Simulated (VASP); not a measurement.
VASP 6.6.1 run: Mg$_{2}$Sn

INCAR

```
LCHARG = .FALSE.
LWAVE = .FALSE.
LREAL = .FALSE.
PREC = Accurate
ISMEAR = -1
ISIF = 2
EDIFF = 1E-7
NBANDS = 16
GGA = PE
NELM = 120
SIGMA = 0.02
LASPH = .TRUE.
NSW = 0
IBRION = -1
ENCUT = 800
```

KPOINTS

```
KPOINTS created by Atomic Simulation Environment
0
Gamma
6 6 6
0 0 0
```

POSCAR

```
Sn Mg
 1.0000000000000000
     0.0640874817000000    3.3764240581000000    3.3764240581000000
     3.3764240581000000    0.0640874817000000    3.3764240581000000
     3.3764240581000000    3.3764240581000000    0.0640874817000000
 Sn  Mg
   1   2
Cartesian
  0.0000000000000000 -0.0000000000000000  0.0000000000000000
  1.6956956798804390  1.6956956798804390  1.6956956798804386
  5.1212399180195636  5.1212399180195636  5.1212399180195618
```

The recommended PBE PAW datasets give the neutral cell 18 valence electrons.

Command

```
mpirun -np 1 vasp_std
```

Problem. How does this run end, and what does it give?

Solution. It converged. Results: gap between bands v and c on the k mesh -0.23 eV (bands overlap: a metal); least direct gap on the k mesh 1.42 eV; pressure 2.5 GPa; largest force 0.03 eV/Å. Band v is the last that the valence electrons fill when counted band by band, and c is the next.

OSZICAR

```
N       E                     dE             d eps       ncg     rms          rms(c)
DAV:   1     0.110773544725E+03    0.11077E+03   -0.10472E+04  1040   0.160E+03
DAV:   2     0.172316638581E+01   -0.10905E+03   -0.10596E+03  1112   0.381E+02
DAV:   3    -0.741630540838E+01   -0.91395E+01   -0.90982E+01  1336   0.837E+01
DAV:   4    -0.765551377614E+01   -0.23921E+00   -0.23918E+00  1200   0.145E+01
DAV:   5    -0.766519496899E+01   -0.96812E-02   -0.96811E-02  1600   0.261E+00    0.333E+00
DAV:   6    -0.742936731364E+01    0.23583E+00   -0.20414E-01  1240   0.185E+00    0.185E+00
DAV:   7    -0.736668421349E+01    0.62683E-01   -0.18278E-01  1288   0.262E+00    0.477E-01
DAV:   8    -0.736832201953E+01   -0.16378E-02   -0.15208E-02  1320   0.140E+00    0.193E-01
DAV:   9    -0.736854212322E+01   -0.22010E-03   -0.10004E-03  1288   0.393E-01    0.428E-02
DAV:  10    -0.736856346914E+01   -0.21346E-04   -0.82705E-05  1128   0.630E-02    0.125E-02
DAV:  11    -0.736857284890E+01   -0.93798E-05   -0.18311E-05  1184   0.301E-02    0.315E-03
DAV:  12    -0.736857457096E+01   -0.17221E-05   -0.26868E-06  1184   0.144E-02    0.202E-03
DAV:  13    -0.736857434874E+01    0.22222E-06   -0.45422E-07  1192   0.776E-03    0.733E-04
DAV:  14    -0.736857438829E+01   -0.39553E-07   -0.15684E-08   720   0.138E-03
   1 F= -.73685744E+01 E0= -.73683644E+01  d E =-.419971E-03
```

On sound settings PBE gives a gap of -0.23 eV on its mesh and a pressure of 2.5 GPa for the intended cell.

The VASP run behind this (3 atoms in its input) needed 78 s of wall time on one MPI rank of Intel Xeon Platinum 8488C. The host was shared, so the time is rough.
